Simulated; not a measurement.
BeBr2 (fluorite), relaxed with r2SCAN, was run in a PAW code under altered settings. All numbers are computed, without spin polarisation but where a row says otherwise.

```yaml
crystal:
  lattice:
    - [0.00000, 3.23828, 3.23828]
    - [3.23828, 0.00000, 3.23828]
    - [3.23828, 3.23828, 0.00000]
  atoms:
    - { symbol: Be, position: [0.00000, 0.00000, 0.00000] }
    - { symbol: Br, position: [0.25000, 0.25000, 0.25000] }
    - { symbol: Br, position: [0.75000, 0.75000, 0.75000] }
```

The base run's other keys:
```yaml
kpoints:
  mp_grid: { grid: [4, 4, 4] }
hamiltonian:
  xc: hse06
scf:
  occupations: { method: fixed }
  n_extra_bands: 4
```

It takes 13 iterations with 1363 plane waves at 420 eV and 8 k points, and leaves a mean stress of -0.94 GPa. The gap over this mesh is 1.080 eV. It ran on 4 threads of Arm Neoverse V2, with other jobs on the host.

Outcomes, with energy and stress as changes against the base:
```
                                  setting            outcome  ΔF (meV/atom)  Δ mean stress (GPa)  gap on the mesh (eV)  iterations  wall time
 PBE hybrid, exx coeff 0.5, omega 0.3 1/Å          converged              –                 -0.8                 1.666          18      5.7 s
 PBE hybrid, exx coeff 0.1, omega 0.1 1/Å          converged              –                 +0.6                 0.671          13      4.1 s
   PBE hybrid, exx coeff 0.05, unscreened          converged              –                 +0.9                 0.523          11      4.2 s
PBE hybrid, exx coeff -0.2, omega 0.3 1/Å            refused              –                    –                     –           –     0.02 s
                       basis.ecutwfc: 250  converged, warned           +112                  0.0                 1.115          13      2.9 s
        scf.occupations: fermi_dirac 0.05          converged            0.0                  0.0                 1.080          17        5 s
```
A dash marks a value that wasn't obtained or can't be compared. Stress is positive in compression. The base took 4.8 s.

- PBE hybrid, exx coeff 0.5, omega 0.3 1/Å. That is 50 % exact exchange, screened with ω = 0.3 1/Å, against HSE06's 25 % screened at 0.208 1/Å. The mean stress moves by -0.8 GPa and the gap on the mesh by +0.586 eV (to 1.666). Totals of different functionals aren't comparable.
- PBE hybrid, exx coeff 0.1, omega 0.1 1/Å. That is 10 % exact exchange, screened with ω = 0.1 1/Å, against HSE06's 25 % screened at 0.208 1/Å. The mean stress moves by +0.6 GPa and the gap on the mesh by -0.409 eV (to 0.671). Totals of different functionals aren't comparable. The program warns that on this mesh the truncation of the exchange isn't bounded, so part of the change can be an error of the mesh.
- PBE hybrid, exx coeff 0.05, unscreened. That is 5 % exact exchange, at all ranges, against HSE06's 25 % screened at 0.208 1/Å. The mean stress moves by +0.9 GPa and the gap on the mesh by -0.557 eV (to 0.523). Totals of different functionals aren't comparable.
- PBE hybrid, exx coeff -0.2, omega 0.3 1/Å. The program doesn't start. Error: invalid value for `hamiltonian.xc.exx.coeff`: must be finite and in (0, 1]; got -0.2
- basis.ecutwfc: 250. 609 plane waves in place of 1363. The free energy moves by +112 meV an atom, the mean stress by 0.0 GPa and the gap on the mesh by +0.035 eV (to 1.115). The basis is too small: these are errors of the cutoff. Warned: cutoff below recommended.

Within 1 meV an atom, 0.1 GPa and 0.005 eV of the base stay: scf.occupations: fermi_dirac 0.05.

Spin-orbit coupling is left out.

The stress of a hybrid is loosely converged in these runs.

The meshes of the hybrids are coarse, so their gaps aren't converged to the digits shown.
